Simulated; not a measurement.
Theory: DFT PBE, scalar-relativistic, plane waves, PAW. Cutoff 420 eV, Γ-centred meshes of about 0.25 Å⁻¹ or finer for metals and 0.3 Å⁻¹ for insulators (2π included), Gaussian smearing. Collinear spin where magnetic atoms keep a moment.

All energies are static (0 K, no zero-point motion).

Compare these two cells of VF₃, each relaxed at this level.

1. (ferromagnetic moments up to 1.5 μB)

Space group Immm (No. 71). a = 3.081 Å, b = 3.838 Å, c = 9.603 Å, α = 90.00°, β = 90.00°, γ = 90.00°
```csv
atom,site,symmetry,x,y,z
V,2c,mmm,0.5000,0.5000,0.0000
F,4j,mm2,0.0000,0.5000,0.8715
F,2b,mmm,0.5000,0.0000,0.0000
```

2. (ferromagnetic moments up to 1.4 μB)

Space group I4mm (No. 107). a = 3.837 Å, b = 3.837 Å, c = 9.277 Å, α = 90.00°, β = 90.00°, γ = 90.00°
```
atom  site  symmetry       x       y       z
   V    2a       4mm  0.0000  0.0000  0.0891
   F    4b      2mm. 0.0000  0.5000  0.1137
   F    2a       4mm  0.5000  0.5000  0.3959
```

Question: Which would you expect to be lower, and how large is the difference?

Answer: Cell 1 is lower, by 146 meV/atom. Cell 1 has space group Immm (No. 71), 14.2 Å³/atom and no gap on its mesh; cell 2 has space group I4mm (No. 107), 17.1 Å³/atom and no gap. Counting F atoms around V (those within 1.25 times the shortest such distance or 1.15 times the sum of covalent radii), cell 1 has V 6 and cell 2 has V 5. In cell 1, V has 6 F at 1.92–1.97 Å; around F on a site of symmetry mm2 lie 2 V at 1.97 Å; F on a site of symmetry mmm is surrounded by 2 V at 1.92 Å. In cell 2, V has 1 F at 1.79 Å and 4 F at 1.93 Å; F on a site of symmetry 2mm has 2 V at 1.93 Å; F on a site of symmetry 4mm is surrounded by 1 V at 1.79 Å. Both come from trial cells of a structure search, whose lowest cell (AlF3 type, R-3c, 13.6 Å³/atom) lies 63 meV/atom below the lower of the two. The part of the Crystallography Open Database at hand lists VF3 in space group No. 167, which no cell shown has.

No dispersion correction is applied, so the spacing and binding between layers, chains or molecules are poorly described (Immm, I4mm), and this can change margins and order among such cells. No Hubbard U is applied to the open shell of V. The magnetic state reached may not be the lowest. In such compounds a missing gap is often an artefact of a semilocal functional without U, since the open shell pins the Fermi level. Cells relaxed within their symmetry can be saddle points. Some types were kept out of the candidates beforehand, so the set may lack a known form.

Cost: 3 of the runs behind this (PBE cell relaxation; inputs of 4 to 8 atoms) took 45 s to 2.7 min of wall time each, on one thread of AMD EPYC 9R45 (Zen 5). Launch command: `dft run input.yaml --threads 1 --pin off --max-ram 2560MiB --backend cpu --events-out ev --progress --plain --runs-dir out`. The hosts were shared with other jobs. The program was a development build.
